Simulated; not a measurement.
Molecular dynamics on a 2×2×2 supercell (16 atoms) of MgO (zincblende), relaxed with r2SCAN. Forces come from PBEsol: Langevin thermostat and barostat (NPT), 2200 K, steps of 3 fs. Computed, non-magnetic; the trajectory is short and the cell small, so nothing here is a converged average. The structure comes from a prototype and may be hypothetical.

```yaml
crystal:
  lattice:
    - [0.0, 4.5640113248, 4.5640113248]
    - [4.5640113248, 0.0, 4.5640113248]
    - [4.5640113248, 4.5640113248, 0.0]
  atoms:
    - { symbol: Mg, position: [0.0, 0.0, 0.0] }
    - { symbol: O, position: [0.125, 0.125, 0.125] }
    - { symbol: Mg, position: [0.0, 0.0, 0.5] }
    - { symbol: O, position: [0.125, 0.125, 0.625] }
    - { symbol: Mg, position: [0.0, 0.5, 0.0] }
    - { symbol: O, position: [0.125, 0.625, 0.125] }
    - { symbol: Mg, position: [0.0, 0.5, 0.5] }
    - { symbol: O, position: [0.125, 0.625, 0.625] }
    - { symbol: Mg, position: [0.5, 0.0, 0.0] }
    - { symbol: O, position: [0.625, 0.125, 0.125] }
    - { symbol: Mg, position: [0.5, 0.0, 0.5] }
    - { symbol: O, position: [0.625, 0.125, 0.625] }
    - { symbol: Mg, position: [0.5, 0.5, 0.0] }
    - { symbol: O, position: [0.625, 0.625, 0.125] }
    - { symbol: Mg, position: [0.5, 0.5, 0.5] }
    - { symbol: O, position: [0.625, 0.625, 0.625] }
kpoints:
  mp_grid: { grid: [4, 4, 4] }
hamiltonian:
  xc: pbesol
scf:
  occupations: { method: fermi_dirac, width: 0.19 }
md:
  ensemble: npt_langevin
  temperature: 2200
  timestep: 3.0
  n_steps: 40
  initial_velocities: maxwell_boltzmann
  seed: 1637
```

Run as `dft run input.yaml --threads 4 --pin off --max-ram 3686MiB --backend cpu --events-out ev --progress --plain --runs-dir out`.

| step | t (fs) | T (K) | free energy F from step 0 (meV/atom) | kinetic energy (meV/atom) | pressure (GPa) | volume (Å³/atom) | largest force (eV/Å) |
| --- | --- | --- | --- | --- | --- | --- | --- |
| 0 | 0 | 2062 | 0.0 | 266.6 | 3.28 | 11.88 | 0.00 |
| 1 | 3 | 1973 | 17.0 | 255.0 | 3.71 | 11.89 | 1.77 |
| 2 | 6 | 1637 | 64.1 | 211.6 | 4.78 | 11.89 | 4.11 |
| 3 | 9 | 1164 | 125.2 | 150.5 | 6.08 | 11.89 | 6.30 |
| 4 | 12 | 915 | 172.1 | 118.2 | 7.05 | 11.90 | 7.01 |
| 5 | 15 | 963 | 182.4 | 124.5 | 7.05 | 11.91 | 5.12 |
| 6 | 18 | 1181 | 172.6 | 152.6 | 6.41 | 11.92 | 3.82 |
| 7 | 21 | 1268 | 159.3 | 163.9 | 5.28 | 11.93 | 3.47 |
| 8 | 24 | 1211 | 149.1 | 156.5 | 3.99 | 11.95 | 2.98 |
| 9 | 27 | 1304 | 149.3 | 168.5 | 3.30 | 11.97 | 3.27 |
| 10 | 30 | 1376 | 155.7 | 177.9 | 2.96 | 11.99 | 3.44 |
| 11 | 33 | 1399 | 162.8 | 180.8 | 2.72 | 12.01 | 3.22 |
| 12 | 36 | 1360 | 170.7 | 175.8 | 2.51 | 12.03 | 3.59 |
| 13 | 39 | 1373 | 179.7 | 177.5 | 2.44 | 12.06 | 3.35 |
| 14 | 42 | 1288 | 192.2 | 166.4 | 2.35 | 12.09 | 3.25 |
| 15 | 45 | 1282 | 204.7 | 165.6 | 2.33 | 12.12 | 3.40 |
| 16 | 48 | 1116 | 215.1 | 144.2 | 2.03 | 12.15 | 3.84 |
| 17 | 51 | 1011 | 222.7 | 130.7 | 1.76 | 12.18 | 4.20 |
| 18 | 54 | 1117 | 223.8 | 144.4 | 1.69 | 12.19 | 4.94 |
| 19 | 57 | 1300 | 215.8 | 168.1 | 1.45 | 12.21 | 4.83 |
| 20 | 60 | 1293 | 202.7 | 167.2 | 0.88 | 12.23 | 4.31 |
| 21 | 63 | 1239 | 184.2 | 160.2 | 0.16 | 12.25 | 3.92 |
| 22 | 66 | 1204 | 168.1 | 155.6 | -0.39 | 12.26 | 3.04 |
| 23 | 69 | 1111 | 161.1 | 143.6 | -0.71 | 12.27 | 2.36 |
| 24 | 72 | 1233 | 161.1 | 159.4 | -0.66 | 12.29 | 2.57 |
| 25 | 75 | 1233 | 163.3 | 159.4 | -0.69 | 12.31 | 2.78 |

The temperature starts at 2062 K, is lowest at step 4 (915 K, 12 fs) and ends at 1233 K. The thermostat hasn't had time to restore it. The atoms start on their lattice sites with kinetic energy alone, so much of it first passes into potential energy. The job's limit cut the run after 25 of 40 steps.

Positions (Å) and forces (eV/Å) at step 25:
```
cell (Å): 0.000 4.618 4.618; 4.618 0.000 4.618; 4.618 4.618 0.000
Mg   0.287  -0.044  -0.147    -0.155  -0.027  -0.674
O    1.487   0.949   1.080    -0.629   1.322  -1.273
Mg   2.320   2.513  -0.043     0.166   0.137   0.324
O    3.708   3.622   1.006    -1.427   0.239   0.132
Mg   2.333  -0.294   2.198     2.371   0.577  -0.216
O    3.645   1.111   3.394    -0.074  -1.186   0.196
Mg   4.415   2.511   2.370     1.465  -0.081   0.237
O    5.724   3.861   3.484    -0.358  -1.768   0.899
Mg   0.357   2.087   2.236    -0.790   0.711  -0.078
O    1.657   3.231   3.202    -1.193   1.192   0.421
Mg   2.424   4.849   2.316     1.286  -1.337   0.382
O    3.559   5.993   3.549    -0.024   0.169  -0.971
Mg   2.531   2.226   4.617    -0.619  -1.139  -0.716
O    3.681   3.243   5.602     1.236   1.704   1.822
Mg   4.650   4.939   4.702     0.243  -1.159   1.075
O    5.940   6.007   6.032    -1.499   0.646  -1.558
```

The PBEsol dynamics run behind this (16 atoms in its input) was stopped at its time limit after 7.6 min of wall time on 4 threads (processor not recorded). The program was a development build.
